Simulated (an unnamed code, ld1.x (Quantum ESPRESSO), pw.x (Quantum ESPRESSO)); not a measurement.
**Equation-of-state test of one PAW potential (magnesium (Mg))**

```
Element                 : magnesium
Generator               : ld1.x (Quantum ESPRESSO) 7.5
Type                    : PAW
Functional              : PBE
Relativity              : scalar-relativistic
Frozen core             : [He] 2s2
Valence charge          : 8
Reference configuration : 2p6 3s2 3p0
Partial waves           : 3s (bound): rcut 2.40, rcutus 2.65 bohr; 3s channel at 0.1 Ry: rcut 2.40, rcutus 2.65 bohr; 2p (bound): rcut 1.05, rcutus 1.20 bohr; 3p (bound, empty): rcut 1.05, rcutus 1.20 bohr; 3d channel at 0.4 Ry: rcut 1.65, rcutus 2.30 bohr; 3d channel at 2.35 Ry: rcut 1.65, rcutus 2.30 bohr
Local potential         : all-electron potential smoothed inside 2.00 bohr (lloc = -1)
Core correction         : Bessel-smoothed model core, default radius (core density twice the valence density)
Augmentation charge     : BG, radius 0.95 bohr
```

Atomic tests: cutoffs needed: 55 Ry and 100 Ry (the cutoffs (Ry, on a coarse ladder) from which the occupation-weighted sum of valence levels, in a spherical-Bessel basis at the reference potential, stays within 10 and 1 mRy of its value at 400 Ry); ghost test: no extra level below or beside the all-electron valence levels (s, p, d, f tested) (spherical-Bessel basis up to 400 Ry, 20 bohr box); configuration tests: test run stopped at test 1 of 7 (negative rho).

Crystal test: bcc Mg in pw.x 7.5, no spin, 13³ k-points, Fermi–Dirac smearing 0.01 Ry, cutoffs 120/900 Ry. The lattice is a test structure that the element need not adopt, and mesh and smearing are coarse.

pw.x input:

```
&control
  calculation='scf', prefix='x', pseudo_dir='./', outdir='./tmp', tstress=.true., disk_io='low'
/
&system
  ibrav=0, nat=1, ntyp=1, ecutwfc=120, ecutrho=900, nbnd=11,
  occupations='smearing', smearing='fd', degauss=0.01
/
&electrons
  conv_thr=1e-09, mixing_beta=0.4, electron_maxstep=70
/
ATOMIC_SPECIES
Mg 1.0 Mg.UPF
CELL_PARAMETERS angstrom
  -1.78814222 1.78814222 1.78814222
  1.78814222 -1.78814222 1.78814222
  1.78814222 1.78814222 -1.78814222
ATOMIC_POSITIONS crystal
Mg 0.0000 0.0000 0.0000
K_POINTS automatic
13 13 13 0 0 0
```

```bash
pw.x < Mg.scf.in > Mg.scf.out
```

Task: How does the run end?

Result: Failed (c_bands: too many bands are not converged). Atomic configuration tests: test run stopped at test 1 of 7 (negative rho). The log shows:

```
Message from routine setup:
     using ibrav=0 with symmetry is DISCOURAGED, use correct ibrav instead
     lattice parameter (alat)  =       5.8528  a.u.
     unit-cell volume          =     154.3344 (a.u.)^3
     number of electrons       =         8.00
     number of Kohn-Sham states=           11
     kinetic-energy cutoff     =     120.0000  Ry
     charge density cutoff     =     900.0000  Ry
     scf convergence threshold =      1.0E-09
     Exchange-correlation= SLA  PW   PBX  PBC
     number of k points=    84  Fermi-Dirac smearing, width (Ry)=  0.0100
     iteration #  1     ecut=   120.00 Ry     beta= 0.40
     negative rho (up, down):  4.220E+02 0.000E+00
     total energy              =   -9455.73674693 Ry
     estimated scf accuracy    <    9786.91617855 Ry
     iteration #  2     ecut=   120.00 Ry     beta= 0.40
     c_bands:  4 eigenvalues not converged
     c_bands:  3 eigenvalues not converged
     c_bands:  5 eigenvalues not converged
     c_bands:  4 eigenvalues not converged
     [... 79 repeated lines left out ...]
     negative rho (up, down):  1.020E+03 0.000E+00
     total energy              =  -17174.86432154 Ry
     estimated scf accuracy    <    5504.74057433 Ry
     iteration #  3     ecut=   120.00 Ry     beta= 0.40
     [... 83 repeated lines left out ...]
     negative rho (up, down):  9.641E+02 0.000E+00
     total energy              =  -20092.33282890 Ry
     estimated scf accuracy    <    1555.93864346 Ry
     iteration #  4     ecut=   120.00 Ry     beta= 0.40
     [... 38 repeated lines left out ...]
     negative rho (up, down):  1.060E+03 0.000E+00
     total energy              =  -19352.98055847 Ry
     estimated scf accuracy    <       0.00007935 Ry
     iteration #  5     ecut=   120.00 Ry     beta= 0.40
     Error in routine c_bands (1):
     too many bands are not converged
```
